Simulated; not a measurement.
An input:

```yaml
crystal:
  lattice:
    - [6.3019319462, 0.0, 0.0]
    - [-3.1509659731, 5.4576331583, 0.0]
    - [0.0, 0.0, 3.7449487415]
  atoms:
    - { symbol: Sr, position: [0.0, 0.0, 0.0] }
    - { symbol: Sr, position: [0.3333333333, 0.6666666667, 0.5] }
    - { symbol: Sr, position: [0.6666666667, 0.3333333333, 0.5] }
hamiltonian:
  xc: lda
  pseudopotentials:
    kind: paw
    paw:
      Sr: "pseudopotentials/Sr.paw"
basis:
  ecutwfc: 420
  fft_grid_basis: typed
kpoints:
  mp_grid: { grid: [6, 6, 9], shift: [0, 0, 0] }
magnetization:
  spin_polarized: false
scf:
  occupations: { method: fermi_dirac, width: 0.1 }
  lower_state_search: "off"
output:
  stress: true
```

Terminal output

```
Warning: the record states the generating functional pbe (its physics header spells it `PBE`), which answers neither for hamiltonian.xc's functional nor for the lda family's — results may be inconsistent (PPs are generated against a specific XC)
Engine: dft, aarch64-unknown-linux-gnu
Pseudopotentials: kind: paw
Pseudopotential: Sr, paw, valence charge 10, recommended cutoff 420 eV (normal) 
Functional definition: SPW92
  exchange = slater_x
  correlation = pw_c
Crystal: 3 atoms, lattice volume = 128.802 Å³
Basis set: ecut = 420 eV, 2545 PW (Γ)
Bands: 19, of which v1, the nominal top of the filled ones, is band 15 counted from 1 (14 counted from 0)
Symmetry: 24 space group operations
Space group: P6/mmm (ITA 191), of the structure as read, at distance tolerance 5.1e-5 Å
k-points: 35 of 324
Non-local potential: Sr, projectors of the file, l = 0: 3, l = 1: 2, l = 2: 2
PAW form: soft (Blöchl's): semilocal exchange-correlation on the pseudo side does not see the compensation charge
PAW frozen core: Sr, regenerated for the run's functional, and the local potential with it (the file was generated under x = pbe(κ = 0.804, μ = 0.2195149727645171), c = pbe(β = 0.06672455060314922))
PAW one-centre angular grid: Sr, 110 points (default); XC on 64 Gauss nodes
Initial density: superposition of atomic densities (neutral atoms: chi_scale 0, normalization atom), corrected by the library's trained network
Initial wavefunctions: pseudopotential atomic-orbital guess
Functional: x = slater, c = lda
SCF iter   1: F=—  HF=-10332.759210 eV  |F-HF|=—  |Δ(HF+E_count)|=         —  Δρ=4.03e-3  dr2=1.37e-2  ethr=1.77e-3  ⟨swp⟩=9.2  Hψ=8976  notcnv=0
automatic band count: the SCF goes on with 23 bands, as 19 were too few: the levels above may hold too much charge
SCF iter   2: F=—  HF=-10332.758223 eV  |F-HF|=—  |Δ(HF+E_count)|=   9.86e-4  Δρ=2.03e-3  dr2=4.85e-3  ethr=4.57e-5  ⟨swp⟩=2.4  Hψ=1454  notcnv=0
SCF iter   3: F=—  HF=-10332.757868 eV  |F-HF|=—  |Δ(HF+E_count)|=   3.55e-4  Δρ=2.90e-4  dr2=1.42e-4  ethr=1.62e-5  ⟨swp⟩=1.6  Hψ=852  notcnv=0
SCF iter   4: F=—  HF=-10332.757880 eV  |F-HF|=—  |Δ(HF+E_count)|=   1.23e-5  Δρ=7.90e-5  dr2=8.83e-6  ethr=4.74e-7  ⟨swp⟩=2.1  Hψ=1069  notcnv=0
SCF iter   5: F=—  HF=-10332.757873 eV  |F-HF|=—  |Δ(HF+E_count)|=   7.17e-6  Δρ=2.32e-5  dr2=8.92e-7  ethr=2.94e-8  ⟨swp⟩=2.3  Hψ=1080  notcnv=0
SCF iter   6: F=-10332.757873 eV  HF=-10332.757873 eV  |F-HF|=1.59e-8  |Δ(HF+E_count)|=   2.73e-7  Δρ=4.53e-6  dr2=3.42e-8  ethr=3.33e-10  ⟨swp⟩=5.3  Hψ=3102  notcnv=0
SCF 1 converged in 6 iterations: F = -10332.757873 eV  dr2 = 3.42e-8
SCF converged after 6 iterations
Free energy (F): -10332.757873 eV
Harris-Foulkes:  -10332.757873 eV  (|F-HF|=1.59e-8)
Internal energy: -10332.626262 eV  (E = F + TS)
E sigma→0 (E₀):  -10332.692067 eV
Entropy (-TS):   -0.131611 eV (-43.870 meV/atom)
Fermi energy:    6.696884 eV
--- Per-component energies (eV) ---
  E_band       = -347.540512
  E_kinetic    = 732.050629
  E_local      = -2120.639337  (includes V_loc(G=0)·N_el)
  E_nonlocal   = 621.300725
  E_hartree    = 515.241836
  E_xc         = -510.956790
  E_vxc        = -480.495884  (∫ρ·V_xc dr)
  E_paw        = -7791.606182  (= ΣΔE_a)
  E_vpaw       = -130.238510  (= ΣTr[D̂ρ^β])
  E_aug_tail   = -0.000005  (compensation charges beyond the density's cutoff)
  E_ewald      = -1778.899543
  E_core_change = 0.882406  (= ΣΔE_core)
  E_smearing   = -0.131611  (= −TS)
  E_closure    = -0.000000  (closes the sum)
  Σ components = -10332.757873   (vs F -10332.757873, Δ=0.00e0)
--- Stress (GPa, compression-positive) ---
        2.125481       0.000000       0.000000
        0.000000       2.125481       0.000000
        0.000000       0.000000       1.832391
  P = ⅓ Tr σ = 2.0278 GPa (20.278 kbar)
```

The run behind this (3 atoms in its input) took 2.7 s (wall time) on 2 threads of Arm Neoverse V2. The host was shared, so the time is rough. The program was a development build.
